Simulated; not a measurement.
## A sheet of PbGeF2 under strain

A free-standing layer, 4 atoms in a cell of 4.886 × 4.886 Å at 120° (chair type), 4.34 Å between its outer nuclei, built from a prototype, its stability not tested in these runs. The program: PBE+D3(BJ), PAW, 420 eV, 12×12×1 mesh. It is strained by x per cent equally along both axes, atoms relaxed; y is the tensile stress along x per length. The small cell can't ripple, as a free sheet would under compression.

```tsv
x (%)	y (N/m)	vacuum level over E_F (eV)
-4.0	-1.11	6.26
-2.0	-0.48	6.21
0.0	-0.01	6.16
2.0	0.31	6.10
4.0	?	?
7.0	1.17	5.92
```

Problem. Fit y = c1 x + c2 x² to the other rows, give the stiffness, and predict the missing row.

Solution. Least squares on the rows shown. y = 0.2310 x − 0.009502 x². The stiffness C11 + C12 is 100 c1 = 23 N/m, and the parabola would peak at x = 12 %, far outside the rows, so that is no strength. The two rows next to zero alone give 20 N/m, the better figure for small strains. With a term in x³ added, the coefficient of x becomes 0.1874, 19 % less, which shows how far this figure hangs on the form. At x = 4.0 the fit asked for gives 0.77 N/m. The run gave 0.63 N/m, so the fit is 0.14 N/m too high, 6.1 % of the span of the series, against an rms of 0.05 N/m on the fitted rows. With a term in x³ added, a fit to the same known rows predicts 0.62 N/m, so most of the miss is curvature that the known rows already hold.

In the withheld run the vacuum level lies 6.03 eV over E_F. Spin–orbit coupling is left out, which can shift energies with elements as heavy as these.

Wall time of the runs with 4 atoms in the input, where recorded: PBE+D3(BJ) cell relaxation, 78 s; PBE+D3(BJ) relaxation (5 runs), 2 to 3.4 min each. They ran on one thread (processor not recorded). This isn't a like-for-like benchmark. The program was a development build.
